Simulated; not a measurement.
Relaxation: CaS

The input file (plane waves):

```yaml
crystal:
  lattice:
    - [0.0, 2.839123, 2.839123]
    - [2.839123, 0.0, 2.839123]
    - [2.839123, 2.839123, 0.0]
  atoms:
    - { symbol: Ca, position: [0.0, 0.0, 0.0] }
    - { symbol: S, position: [0.5, 0.5, 0.5] }
  symmetry: { tolerance: 0.0003 }
kpoints:
  mp_grid: { grid: [6, 6, 6], shift: [0, 0, 0] }
magnetization:
  spin_polarized: false
scf:
  occupations: { method: fermi_dirac, width: 0.0158 }
  mixing: { algorithm: broyden, beta: 0.95, ndim: 1, preconditioner: none }
  max_iter: 60
hamiltonian:
  pseudopotentials: { kind: paw }
  xc: pbesol
basis:
  ecutwfc: 420
output:
  forces: true
  stress: true
  eigenvalues: true
relax:
  max_steps: 40
  cell: {}
```

Launch command:

```bash
dft run input.yaml --threads 1 --pin off --max-ram 2560MiB --backend cpu --events-out ev --progress --plain --runs-dir out
```

Origin of the cell: a known structure type with other elements, at an estimated volume, so it need not be a known compound.

Output (shortened):

```
The last accepted step is kept in <dir> (removed where the run ends without a failure and the disk answers)
Pseudopotentials: kind: paw
Pseudopotential: Ca, paw, valence charge 10, recommended cutoff 420 eV (normal), Ca.paw
Pseudopotential: S, paw, valence charge 6, recommended cutoff 420 eV (normal), S.paw
Functional definition: PBEsol
  exchange = pbesol_x
  correlation = pbesol_c
Crystal: 2 atoms, lattice volume = 45.770 Å³
Basis set: ecut = 420 eV, 893 PW (Γ), exchange–correlation on 54×54×54 points (8 copies of the dense FFT grid, shifted against one another)
Bands: 12, of which v1, the nominal top of the filled ones, is band 8 counted from 1 (7 counted from 0)
Symmetry: 48 space group operations
Space group: Fm-3m (ITA 225), of the structure as read, at distance tolerance 1.1e-3 Å
k-points: 16 of 216
[… 5 lines left out …]
Initial density: superposition of atomic densities (neutral atoms: chi_scale 0, normalization atom), corrected by the library's trained network
Functional: x = pbesol(κ = 0.804, μ = 0.123457), c = pbesol(β = 0.046)
SCF iter   1: F=—  HF=-2683.052512 eV  Δρ=4.21e-3  dr2=1.31e-2
SCF iter   2: F=—  HF=-2683.053166 eV  Δρ=4.25e-3  dr2=1.42e-2  κ⁻¹=1.0e0(r=1)
SCF iter   3: F=—  HF=-2683.048577 eV  Δρ=8.20e-4  dr2=4.61e-4  κ⁻¹=1.0e0(r=1)
SCF iter   4: F=—  HF=-2683.048427 eV  Δρ=3.36e-4  dr2=4.70e-5  κ⁻¹=1.0e0(r=1)
SCF iter   5: F=—  HF=-2683.048408 eV  Δρ=1.07e-4  dr2=6.80e-6  κ⁻¹=1.0e0(r=1)
SCF iter   6: F=—  HF=-2683.048409 eV  Δρ=1.12e-4  dr2=1.04e-5  κ⁻¹=1.0e0(r=1)
SCF iter   7: F=—  HF=-2683.048406 eV  Δρ=3.09e-5  dr2=4.62e-7  κ⁻¹=1.0e0(r=1)
SCF iter   8: F=-2683.048406 eV  HF=-2683.048406 eV  Δρ=1.28e-5  dr2=5.92e-8
relax step   1: F+E_penalty+E_count = -2683.048406 eV  Δ(F+E_penalty+E_count) = +0.000e0 eV  max|allowed force component| = 0.0 eV/Å  Δτ_max = 0.0000 Å  P = -1.396 GPa  Ω = 45.770 Å³  (8 SCF […]
relax step   2: F+E_penalty+E_count = -2683.051718 eV  Δ(F+E_penalty+E_count) = -3.312e-3 eV  max|allowed force component| = 0.0 eV/Å  Δτ_max = 0.0000 Å  P = +0.830 GPa  Ω = 44.112 Å³  energy […]
relax step   3: F+E_penalty+E_count = -2683.053200 eV  Δ(F+E_penalty+E_count) = -1.482e-3 eV  max|allowed force component| = 0.0 eV/Å  Δτ_max = 0.0000 Å  P = -0.030 GPa  Ω = 44.716 Å³  energy […]
relax step   4: F+E_penalty+E_count = -2683.053189 eV  Δ(F+E_penalty+E_count) = +1.104e-5 eV  max|allowed force component| = 0.0 eV/Å  Δτ_max = 0.0000 Å  P = -0.031 GPa  Ω = 44.716 Å³  stress off target by 3.06e-2 GPa […]
SCF 4 converged in 7 iterations: F = -2683.053189 eV  dr2 = 1.48e-12
basis re-selected at this cell: Δ(F+E_penalty+E_count) = +1.104e-5 eV, ΔP = -0.000 GPa vs the last step (what re-selecting the basis moved, of the pressure what is left beyond the Pulay corre […]
SCF converged after 7 iterations
Stability not checked: this state was not tested for a lower state beside it, because the mixer in use, unlike msr1, does not test its closes by its own steps (another_mixer; see scf.mixing.algorithm and scf.lower_state_search)
Free energy (F): -2683.053189 eV
Harris-Foulkes:  -2683.053189 eV  (|F-HF|=1.82e-12)
Internal energy: -2683.053189 eV  (E = F + TS)
E sigma→0 (E₀):  -2683.053189 eV
[… 17 lines left out …]
--- Forces (eV/Å), atoms counted from 1 ---
  atom   1  Ca    -0.000000     0.000000    -0.000000
  atom   2  S      0.000000    -0.000000     0.000000
  max |Σ_I F_I| component: 0.0 eV/Å
--- Stress (GPa, compression-positive) ---
       -0.030620      -0.000000      -0.000000
       -0.000000      -0.030620      -0.000000
       -0.000000      -0.000000      -0.030620
  P = ⅓ Tr σ = -0.0306 GPa (-0.306 kbar)
--- Relaxed structure (3 steps of the walk, 3 accepted, 1 SCFs on fresh bases) ---
  F+E_penalty+E_count = -2683.053189 eV   max|allowed force component| = 0.0 eV/Å   (the final SCF, on the basis selected at the relaxed cell)
```

Problem. What went wrong?

Solution. It holds mixing far too strong: `scf.mixing` typed as { algorithm: broyden, beta: 0.95, ndim: 1, preconditioner: none }. The calculation finished and met its thresholds. It reached the result of a sound input all the same, in 27 SCF iterations against 20.

Time: 3.8 s on 1 thread of Intel(R) Xeon(R) Platinum 8175M CPU @ 2.50GHz (Skylake/Cascade Lake), on a shared host, peak memory 0.39 GiB, from the program's own first density.
